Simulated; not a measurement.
The elements of this relaxed trial crystal are hidden behind letters.

```
lattice vectors (Å)
   4.8337    0.0000    0.0000
   1.1945    4.8148    0.0000
   1.2580    1.2058    7.5100
fractional positions
X 0.7508 0.7505 0.2504
Z 0.8738 0.8755 0.6252
Z 0.3759 0.3747 0.1248
Z 0.2490 0.2495 0.7494
Q 0.3983 0.6997 0.7992
Q 0.8849 0.2058 0.2951
Q 0.8562 0.5488 0.9557
Q 0.3614 0.0452 0.4501
Q 0.7299 0.4256 0.5735
Q 0.2269 0.9225 0.0787
Q 0.7716 0.0733 0.9264
Q 0.2712 0.5790 0.4216
```

Theory: DFT PBE, scalar-relativistic, plane waves, PAW. Cutoff 420 eV, Γ-centred 8×8×6 mesh (12-atom cell), Gaussian smearing of 0.10 eV, no spin polarisation.

* Space group: P1 (No. 1)
* Conventional cell: a = 4.834 Å, b = 4.961 Å, c = 7.710 Å, α = 79.0°, β = 80.6°, γ = 76.1°
* Volume per atom: 14.57 Å³
* Density: 7.75 g/cm³
* Energy over the elements: −0.48 eV/atom
* Gap on the 8×8×6 mesh of the 12-atom cell: 0 eV (a metal)

Energies are uncorrected and count from the elements' standard states at the same level.

Problem. X is a d-block element of period 4, Z is a d-block element of period 6 and Q is a p-block element of period 3. Which elements are they?

Solution. X = Ti, Z = Ta, Q = Si, so the formula is Ta3TiSi8. Density times volume gives a mean mass of 7.75 × 14.57/1.6605 = 68.0 u per atom, and this set has 67.9 u. Around Ti lie 8 Si at 2.58–2.71 Å, 2 Si at 2.90–2.92 Å and 4 Ta at 3.24–3.25 Å; around Ta on its first site lie 10 Si at 2.61–2.93 Å, 1 Ti at 3.24 Å and 3 Ta at 3.24–3.25 Å; Si on its first site has 3 Si at 2.53–2.58 Å, 4 Ta at 2.62–2.71 Å, 2 Si at 2.91 Å, 1 Ta at 2.93 Å and 4 Si at 3.25–3.26 Å; 9 more sites not described. Other sets within the hints have nearly the same mass, so mass alone doesn't settle it; this one was computed.

Spin–orbit coupling, which can matter for Ta, is left out.

Wall time of the runs with 12 atoms in the input, where recorded: PBE single point (2 runs), 3 to 14 s each; PBE cell relaxation (2 runs), 27 s to 4.7 min each. They ran on 4 threads of Arm Neoverse V2. Launch command: `dft run input.yaml --threads 4 --pin off --max-ram 8192MiB --backend cpu --events-out ev --progress --plain --runs-dir out`. The times give a sense of scale, and aren't a controlled comparison. The hosts were shared, so the times are rough. The program was a development build.
